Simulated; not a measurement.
All cells below were computed with r2SCAN (plane-wave PAW, no spin polarisation, atoms fixed as given).

**Question.** Rank them by the largest positive Bader charge, smallest first.
A.
KGaGeH (500 eV, 9×9×7 mesh on the cell that ran, as a rule the primitive one, cold 0.0455 eV)
```cif
data_structure
_symmetry_space_group_name_H-M 'P3m1'
_symmetry_Int_Tables_number 156
_cell_length_a 4.3050
_cell_length_b 4.3050
_cell_length_c 5.2746
_cell_angle_alpha 90.000
_cell_angle_beta 90.000
_cell_angle_gamma 120.000
_cell_volume 84.66
loop_
_atom_site_label
_atom_site_type_symbol
_atom_site_symmetry_multiplicity
_atom_site_Wyckoff_symbol
_atom_site_fract_x
_atom_site_fract_y
_atom_site_fract_z
_atom_site_occupancy
K1 K 1 a 0.00000 0.00000 0.00000 1
H1 H 1 c 0.66667 0.33333 0.87590 1
Ge1 Ge 1 b 0.33333 0.66667 0.45550 1
Ga1 Ga 1 c 0.66667 0.33333 0.54230 1
```
B.
SrNbPF (500 eV, 8×8×4 mesh on the cell that ran, as a rule the primitive one, fermi-dirac 0.1 eV)
```cif
data_structure
_symmetry_space_group_name_H-M 'P4/nmm:1'
_symmetry_Int_Tables_number 129
_cell_length_a 4.0439
_cell_length_b 4.0439
_cell_length_c 9.0391
_cell_angle_alpha 90.000
_cell_angle_beta 90.000
_cell_angle_gamma 90.000
_cell_volume 147.82
loop_
_atom_site_label
_atom_site_type_symbol
_atom_site_symmetry_multiplicity
_atom_site_Wyckoff_symbol
_atom_site_fract_x
_atom_site_fract_y
_atom_site_fract_z
_atom_site_occupancy
Sr1 Sr 2 c 0.50000 0.00000 0.34240 1
F1 F 2 b 0.50000 0.50000 0.50000 1
Nb1 Nb 2 a 0.50000 0.50000 0.00000 1
P1 P 2 c 0.00000 0.50000 0.16420 1
```
C.
Cs3La (500 eV, 6×6×6 mesh on the cell that ran, as a rule the primitive one, fermi-dirac 0.1 eV)
```
Cs La
1.0
     5.39371    0.00000    0.00000
     0.00000    5.39371    0.00000
     0.00000    0.00000    5.39371
Cs La
3 1
Cartesian
  0.0000 2.6969 2.6969
  2.6969 0.0000 2.6969
  2.6969 2.6969 0.0000
  0.0000 0.0000 0.0000
```

**Answer.** C (+0.05 e), A (+0.76 e), B (+1.58 e).

Origins: SrNbPF, a known structure type with other elements, at an estimated volume; KGaGeH, a known structure type with other elements, at an estimated volume; Cs3La, a known structure type with other elements, at an estimated volume. Caveats for one or more cells: many states at the Fermi level without spin polarisation, so a magnetic state may lie lower; correlation that this level lacks may open a gap in such a compound.

Run times: 3 timed runs behind this (inputs of 4 to 8 atoms) took 38 s to 1.8 min of wall time each, on one thread (processor not recorded). The program was a development build.
